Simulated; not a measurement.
The calculation used DFT PBE, scalar-relativistic, plane waves, PAW. Settings: cutoff 420 eV, Γ-centred meshes spaced at most about 0.3 Å⁻¹ (2π included), Gaussian smearing. No spin polarisation.

All energies are static (0 K, no zero-point motion).

Compare these two cells of TiSn2O6, each relaxed at this level.

A.

```xyz
9
Lattice="7.4770 -1.5785 0.0000 7.4770 1.5785 0.0000 -0.2682 0.0000 4.8229" Properties=species:S:1:pos:R:3 pbc="T T T"
Ti    7.3429   -1.3831    2.4115
Sn    4.8845   -0.0217    4.7162
Sn    9.8012   -0.0217    0.1068
O     6.4030   -0.0297    3.2708
O    11.3638   -0.0240    3.7933
O     1.1743   -0.0220    3.8796
O    13.5114   -0.0220    0.9433
O     3.3219   -0.0240    1.0296
O     8.2827   -0.0297    1.5522
```

B.

```xyz
9
Lattice="7.4231 -1.5734 0.0000 7.4231 1.5734 0.0000 -0.1768 0.0000 4.9316" Properties=species:S:1:pos:R:3 pbc="T T T"
Ti    4.9252    0.0000    4.8051
Sn    9.7616    0.0000    0.0980
Sn   14.6911    0.0000    2.4518
O     6.3056    0.0000    3.4285
O    11.4828    0.0000    3.9844
O     1.2847    0.0000    3.9929
O    13.3210    0.0000    0.9039
O     3.3703    0.0000    0.9546
O     8.2934    0.0000    1.5731
```

Problem. Which placement of the atoms is lower in energy, and by how much?

Solution. A is lower, by 4 meV/atom. The two share one framework of sites and differ in which element sits where. A has space group C2 (No. 5), 12.6 Å³/atom and a gap of 2.19 eV on its mesh; B has space group Cm (No. 8), 12.8 Å³/atom and a gap of 1.87 eV. Counting O atoms around Sn and Ti (those within 1.25 times the shortest such distance or 1.15 times the sum of covalent radii, 1.27 where that leaves under three; a plus sign parts nearer from farther groups), A has Ti 4+2, Sn 6 and B has Ti 6, Sn 6. Origin: A, invented, then shaken at random and relaxed again; B, invented.

Kohn–Sham gaps at this level usually fall short of measured ones. Cells relaxed within their symmetry can be saddle points.
